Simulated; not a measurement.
Structure search for Ge₂Sb₂Te

Level of theory: DFT PBE, scalar-relativistic, plane waves, PAW. All cells share a 420 eV cutoff and Γ-centred k meshes spaced at most about 0.3 Å⁻¹ (about 0.25 or finer for metals, 2π included). No spin polarisation.

Energies over the elements count from the elements' standard structures at the same level, with no fitted energy shifts.

Temperature and zero-point effects are left out. Larger cells and other orderings weren't all tried, so the list isn't exhaustive. The k mesh leaves some 4 meV/atom of noise in the energy of each metallic cell. These runs have no spin–orbit coupling, which can matter for Sb and Te. The reference form of Te is held partly by dispersion forces, which this level lacks.

Invented guesses were relaxed alike, and ends that match in structure were merged. ΔE counts from the first row. Coordination counts all near atoms (for each partner element, those within 1.25 times its shortest distance or 1.15 times the sum of covalent radii, where it is the nearest in units of that sum or under 1.3; a plus sign parts groups by distance over the sum of covalent radii; the shortest distance is added where it exceeds 1.18 times the sum of covalent radii). The ends were matched against large subsets of the Crystallography Open Database and the Materials Project, so a missing match doesn't prove that a structure is unreported.

```
#                         reached from  type and space group  atoms  Å³/atom                   coordination  ΔE (meV/atom)  gap on mesh (eV)  in databases
1  a cell proposed by chemical analogy       Cmc2_1 (No. 36)     10     31.5             Ge 4, Sb 3+1, Te 2              0              0.00      no match
2  a cell proposed by chemical analogy         Imm2 (No. 44)      5     31.7           Ge 4, Sb 3+1+2, Te 2             10              0.00      no match
3                 EuIn2As2 type (R-3m)        R-3m (No. 166)      5     26.3               Ge 6, Sb 6, Te 6             20              0.00      no match
4                 Li2MnN2 type (P-3m1)       P-3m1 (No. 164)      5     26.6               Ge 6, Sb 6, Te 6             53              0.00      no match
5                 Mg2ZnAs2 type (P3m1)        P3m1 (No. 156)      5     26.5               Ge 6, Sb 6, Te 7             89              0.00      no match
6                          random cell      P6/mmm (No. 191)      5     27.8               Ge 8, Sb 5, Te 6            119              0.00      no match
7               BaCu2As2 type (I4/mmm)      I4/mmm (No. 139)      5     26.9  Ge 9, Sb 4+4, Te 8 from 3.3 Å            182              0.00      no match
8               Nd2InRh2 type (P4/mbm)      P4/mbm (No. 127)     10     24.9    Ge 8, Sb 9, Te 4 from 3.1 Å            200              0.00      no match
```

The lowest: Space group Cmc2_1 (No. 36), orthorhombic, a = 12.291 Å, b = 7.330 Å, c = 7.004 Å. Around Ge lie 1 Te at 2.67 Å and 3 Sb at 2.71–2.74 Å; around Sb lie 3 Ge at 2.71–2.74 Å; Te is surrounded by 2 Ge at 2.67 Å. Its energy over the elements is +0.07 eV/atom. It can't be a ground state, since the elements alone are lower. An observed structure of this formula, if there is one, may be missing.

```
Ge Sb Te
1.0
     6.14528   -3.66478    0.00000
     6.14528    3.66478    0.00000
     0.00000    0.00000    7.00438
Ge Sb Te
4 4 2
Direct
  0.68325 0.97582 0.70867
  0.02418 0.31675 0.70867
  0.97582 0.68325 0.20867
  0.31675 0.02418 0.20867
  0.33871 0.93636 0.82737
  0.06364 0.66129 0.82737
  0.93636 0.33871 0.32737
  0.66129 0.06364 0.32737
  0.68032 0.31968 0.86161
  0.31968 0.68032 0.36161
```

The second: Space group Imm2 (No. 44), orthorhombic, a = 4.215 Å, b = 12.420 Å, c = 6.054 Å. Ge has 1 Te at 2.66 Å and 3 Sb at 2.72–2.73 Å; around Sb lie 3 Ge at 2.72–2.73 Å; Te is surrounded by 2 Ge at 2.66 Å. Counting all near atoms, the first has Ge 4, Sb 3+1, Te 2 and the second has Ge 4, Sb 3+1+2, Te 2. Cells relaxed within their symmetry can be saddle points. Some structure types and database cells were kept out of the candidates from the start, so a known form may be missing.
